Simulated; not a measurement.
Theory: DFT PBE, scalar-relativistic, plane waves, PAW. All cells share a 420 eV cutoff and Γ-centred k meshes spaced about 0.3 Å⁻¹ or finer (0.25 for metals, 2π included). No spin polarisation in the final relaxations.

All energies are static (0 K, no zero-point motion). All come from trial cells, and lower structures may exist.

Question: Order these relaxed structures of Sc₄SiS₂ by energy, lowest first, with the energy over the lowest of them.
A. Space group P4/mmm (No. 123), tetragonal, a = 5.225 Å, c = 5.228 Å. Around Sc on a site of symmetry 4/mmm lie 4 S at 2.61 Å and 2 Si at 2.61 Å; Sc on a second site of symmetry 4/mmm is surrounded by 4 S at 2.61 Å; Si has 6 Sc at 2.61 Å; around S lie 6 Sc at 2.61 Å; 1 more site not described.
B. Space group I-42d (No. 122), tetragonal, a = 8.006 Å, c = 7.870 Å. Sc is surrounded by 2 S at 2.58–2.59 Å, 1 Si at 2.65 Å, 2 S at 2.87–3.00 Å, 1 Si at 2.87 Å and 3 Sc at 3.04–3.19 Å; Si is surrounded by 4 Sc at 2.65 Å and 4 Sc at 2.87 Å; around S lie 4 Sc at 2.58–2.59 Å and 4 Sc at 2.87–3.00 Å.
C. Space group Cmmm (No. 65), orthorhombic, a = 7.325 Å, b = 10.432 Å, c = 3.721 Å. Around Sc on a site of symmetry m2m lie 1 Si at 2.59 Å and 4 S at 2.61 Å; Sc on a site of symmetry 2mm has 2 S at 2.61 Å and 2 Si at 2.63 Å; Si has 6 Sc at 2.59–2.63 Å; S has 6 Sc at 2.61 Å.
D. Space group R-3m (No. 166), trigonal, a = 3.610 Å, c = 36.817 Å. Sc on its first site is surrounded by 3 S at 2.60 Å; Sc on its second site has 3 S at 2.61 Å and 3 Si at 2.69 Å; Si is surrounded by 6 Sc at 2.69 Å; around S lie 6 Sc at 2.60–2.61 Å.

Answer: C (0 meV/atom), B (20 meV/atom), A (34 meV/atom), D (54 meV/atom). Forms: C Cmmm; B I-42d; A P4/mmm; D R-3m. Counting S or Si atoms around Sc (for each partner element, those within 1.25 times its shortest distance or 1.15 times the sum of covalent radii, where it is the nearest in units of that sum or under 1.3; a slash parts the counts of unlike sites): C has Sc 4/5; B has Sc 6; A has Sc 4/6; D has Sc 3/6.

The k mesh leaves some 4 meV/atom of noise in the energy of each metallic cell. A magnetic state wasn't ruled out in cells without spin, among them R-3m. With atoms moved at random, Cmmm came back. Without a clear test, and held by symmetry: I-42d, P4/mmm and R-3m. Some structure types and database cells were kept out of the candidates from the start, so a known form may be missing.

Timing: 8 of the runs behind this (PBE cell relaxation; inputs of 7 to 14 atoms) took 23 s to 21 min of wall time each (median 3.4 min), on one thread of AMD EPYC (Zen 3). Launch command: `dft run input.yaml --threads 1 --pin off --max-ram 2560MiB --backend cpu --events-out ev --progress --plain --runs-dir out`. The hosts were shared, and the program was a development build.
